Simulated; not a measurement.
# Gd2SeO2 (Ce2O2S type): zero-pressure volume and bulk modulus with LDA

The task here is to estimate one member of a computed series from the others.

Method: DFT LDA with U = 6 eV on Gd 4f, scalar-relativistic, plane waves, PAW.

2 further runs of the same task are left out: 2 set aside as unsound or not needed.

### Starting point

The structure is trigonal, space group P-3m1 (No. 164). The conventional cell has a = 3.875 Å, b = 3.875 Å, c = 6.847 Å, α = 90.00°, β = 90.00°, γ = 120.00°. Around Gd (site symmetry 3m) lie 4 O at 2.31 Å and 3 Se at 2.98 Å. O (site symmetry 3m) is surrounded by 4 Gd at 2.31 Å. Se (site symmetry -3m) has 6 Gd at 2.98 Å as nearest neighbours.

Coordinates:

```
CELL_PARAMETERS angstrom
3.87509 0.00000 0.00000
-1.93755 3.35593 0.00000
0.00000 0.00000 6.84661
ATOMIC_POSITIONS crystal
Gd 0.33333 0.66667 0.28823
Gd 0.66667 0.33333 0.71177
O 0.33333 0.66667 0.62634
O 0.66667 0.33333 0.37366
Se 0.00000 0.00000 0.00000
```

At PBE+U (U_eff = 6 eV on Gd 4f), an earlier run found 3.64 GPa for this cell of 17.807 Å³/atom (8×8×4 mesh), gap on the mesh 2.36 eV, moments in the atoms' spheres Gd 6.86, -6.86 μB. The cell is compressed at this level. The large moments point both ways and cancel.

The first run:

File input.yaml:

```yaml
crystal:
  lattice:
    - [3.875092663, 0.0, 0.0]
    - [-1.9375463315, 3.3559286882, 0.0]
    - [0.0, 0.0, 6.8466117769]
  atoms:
    - { symbol: Gd, position: [0.3333333333, 0.6666666667, 0.288233378], spin: 7.55 }
    - { symbol: Gd, position: [0.6666666667, 0.3333333333, 0.7117666207], spin: -7.55 }
    - { symbol: O, position: [0.3333333333, 0.6666666667, 0.62634377] }
    - { symbol: O, position: [0.6666666667, 0.3333333333, 0.3736562259] }
    - { symbol: Se, position: [0.0, 0.0, 5.4e-09] }
basis:
  ecutwfc: 420
  ecutrho_ratio: 4
kpoints:
  mp_grid: { grid: [8, 8, 4] }
hamiltonian:
  xc: lda
  hubbard: { sites: [{ species: Gd, l: f, u_eff: 6.0 }] }
scf:
  occupations: { method: gaussian, width: 0.05 }
  lower_state_search: "off"
output:
  forces: true
  stress: true
  eigenvalues: true
  populations: true
magnetization:
  spin_polarized: true
relax:
  f_tol: 0.02
  max_steps: 40
  cell: { stress_tol: 0.2, fix: [volume] }
checkpoint:
  read: start.run
  write: ck
  compress: false
  write_wavefunctions: false
  write_every: 100000
```

start.run holds the state of a PBE+U run on this cell.

Launch:

```bash
> dft run input.yaml --threads 8 --pin off --max-ram 12288MiB --backend cpu --events-out ev --progress --plain --runs-dir out
```

Among the steps run: At the given cell; Stepping to 17.306 Å³/atom; Stepping to 17.158 Å³/atom; Volume × 0.98 of the new zero; Volume × 1.02 of the new zero; Volume × 0.96 of the new zero; Volume × 1.04 of the new zero.

One table of the session follows, with a row left open; its other results are not shown here.

It belongs to the step «Energy and pressure against volume». 

```
volume (Å³/atom)  energy (meV/atom)  pressure (GPa)
          16.472              11.43            5.54
          16.815               2.78            2.62
          17.158               0.00            0.01
          17.502                  ?               ?
          17.845               9.87           -4.45
```

**Question.** Estimate the row for volume (Å³/atom) = 17.502.

Worked estimate for «energy (meV/atom)». A straight line through the neighbours (17.158, 0.00) and (17.845, 9.87) gives 0.00 + (9.87 − 0.00) × (17.502 − 17.158) / (17.845 − 17.158) = 4.94; a parabola fitted to 3 rows on both sides gives 2.37.

**Answer.** energy (meV/atom): 2.54; pressure (GPa): -2.34. In «energy (meV/atom)» the line misses by +2.40 and the parabola by -0.17.

Wall-clock times with 5 atoms in the input, where recorded: LDA+U fixed-volume relaxation (7 runs), 23 to 36 s each; PBE+U fixed-volume relaxation, 42 s. They ran on 8 threads of Arm Neoverse V1. This isn't a like-for-like benchmark. The hosts were shared, and the program was a development build.
